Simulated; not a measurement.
AlGaN2 as one 4-atom ordering (R3m) on the zincblende lattice, relaxed with r2SCAN. Space group R3m (No. 160), trigonal; a = 3.135 Å, c = 15.360 Å in the conventional setting, 10.90 Å³ an atom. Around Al lie 4 N at 1.88–1.91 Å; around Ga lie 4 N at 1.93–1.96 Å; around N lie 3 Al at 1.91 Å and 1 Ga at 1.96 Å; around N lie 1 Al at 1.88 Å and 3 Ga at 1.93 Å.

```
Al Ga N
1.0
     1.56772    0.90513    5.12016
    -1.56772    0.90513    5.12016
     0.00000   -1.81025    5.12016
Al Ga N
1 1 2
Direct
  0.00026 0.00026 0.00026
  0.49980 0.49980 0.49980
  0.37234 0.37234 0.37234
  0.87760 0.87760 0.87760
```

The questions ask for values computed with an electronic-structure code on this geometry. The calculation is non-magnetic, and the structure need not be a phase that has been made.

Given (10×10×10 mesh): PBE gives a direct gap of 2.71 eV at Γ.

Q: What does PBE+SOC give for the gap (10×10×10 mesh)?

A: With PBE+SOC the gap is 2.71 eV and direct, at Γ. The gap differs by 0.00 eV from PBE's.

Q: What does r2SCAN give for the gap (10×10×10 mesh)?

A: With r2SCAN the gap is 3.21 eV and direct, at Γ. The gap differs by +0.50 eV from PBE's.

Q: What does HSE06 give for the gap (6×6×6 mesh)?

A: HSE06 gives a direct gap of 4.01 eV at Γ. The gap differs by +1.30 eV from PBE's.

Q: What does PBE0 give for the gap (6×6×6 mesh)?

A: PBE0 gives a direct gap of 4.72 eV at Γ. The gap differs by +2.01 eV from PBE's.

Q: What does G0W0@PBE with 130 empty bands, a screening cutoff of 120 eV and a 6×6×6 mesh give?

A: 4.04 eV (PBE's gap over the path plus the quasiparticle shift read on the mesh). The quasiparticle gap on this mesh is 4.04 eV (direct at Γ), against 2.71 eV from PBE: +1.33 eV. Renormalisation factors Z lie between 0.77 and 0.83. The G0W0 figures hold for the stated bands, cutoff and mesh and aren't extrapolated.

Q: Roughly how does the cost of the HSE06 run (6×6×6) compare with r2SCAN's (10×10×10)?

A: About 10 times as much (5 core-minutes against 26 core-seconds, on a shared machine).

Q: What are ε∞ and the Born charges with PBE?

A: The clamped-ion dielectric constant comes out as 5.16 along x and y, 5.15 along z. Born charges, averaged over directions: Al +2.61, Ga +2.57, N -2.64 to -2.54 e.

Q: How do the levels compare, in gap and in cost?

A: r2SCAN covers 39 % of the step from PBE to HSE06, while HSE06 needs about 10 times r2SCAN's cost (on a coarser mesh). For gaps to 0.1 eV, spin-orbit coupling (up to 0.01 eV here) can be left out. Among these functionals the gap stays direct.

Only the levels marked +SOC include spin-orbit coupling.

With a shallow d shell on the cation, G0W0 converges slowly in bands and cutoff, so these values are in doubt.
